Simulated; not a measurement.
This trial cell of Zr3ZnN3 was written down by chemical analogy (R3m, No. 160). Its size is a guess.

```cif
data_structure
_symmetry_space_group_name_H-M 'R3m:H'
_symmetry_Int_Tables_number 160
_cell_length_a 3.2500
_cell_length_b 3.2500
_cell_length_c 30.2000
_cell_angle_alpha 90.000
_cell_angle_beta 90.000
_cell_angle_gamma 120.000
_cell_volume 276.25
loop_
_atom_site_label
_atom_site_type_symbol
_atom_site_symmetry_multiplicity
_atom_site_Wyckoff_symbol
_atom_site_fract_x
_atom_site_fract_y
_atom_site_fract_z
_atom_site_occupancy
Zr1 Zr 3 a 0.66667 0.33333 0.08333 1
Zr2 Zr 3 a 0.00000 0.00000 0.25000 1
Zr3 Zr 3 a 0.33333 0.66667 0.16667 1
Zn1 Zn 3 a 0.00000 0.00000 0.00000 1
N1 N 3 a 0.00000 0.00000 0.12500 1
N2 N 3 a 0.33333 0.66667 0.04167 1
N3 N 3 a 0.66667 0.33333 0.20833 1
```

These are results of an electronic-structure code, DFT PBE, scalar-relativistic, plane waves, PAW, not measurements. Cutoff 420 eV, Gaussian smearing, Γ-centred meshes. Cell and atoms relax first on a coarse mesh, the cell is then made exact in the group found at 0.06 to 0.08 Å, and last on a converged mesh; the steps can't lower the symmetry of their start. No spin polarisation.

A guess keeps its type if space group and coordination stay and the shape of the cell changes little (axis ratios within about 15 %, angles within 6°); the volume may change.

Task: Does this structure survive the relaxation?

Result: It keeps its type. The symmetry stays R3m (No. 160). The volume per atom stays near 13.2 Å³. The shortest distance goes from 2.26 Å (Zn–N and Zr–N) to 2.23 Å (Zr–N). The ratio c/a of the conventional cell changes by a factor of 1.02. Counting neighbours within 15 % of an atom's shortest distance, the start has N 6, Zn 3, Zr 3/6 and the end N 6, Zn 3, Zr 3/6.

The last run used a 12×12×12 mesh for its 7-atom cell and Gaussian smearing of 0.10 eV. Symmetry constrained the relaxation, so the result can be a saddle point. Another cell of the same search, in P4/mmm, lies 63 meV/atom lower, so this cell isn't the stable form at this level.

In counts of neighbours, a slash parts the counts of unlike sites.

Wall time of the runs with 7 atoms in the input, where recorded: PBE single point, 54 s; PBE cell relaxation (3 runs), 89 s to 7 min each. They ran on one thread of AMD EPYC 7R43 (Zen 3). Launch command: `dft run input.yaml --threads 1 --pin off --max-ram 2560MiB --backend cpu --events-out ev --progress --plain --runs-dir out`. Each time covers all that its run computed. The hosts were shared, and the program was a development build.
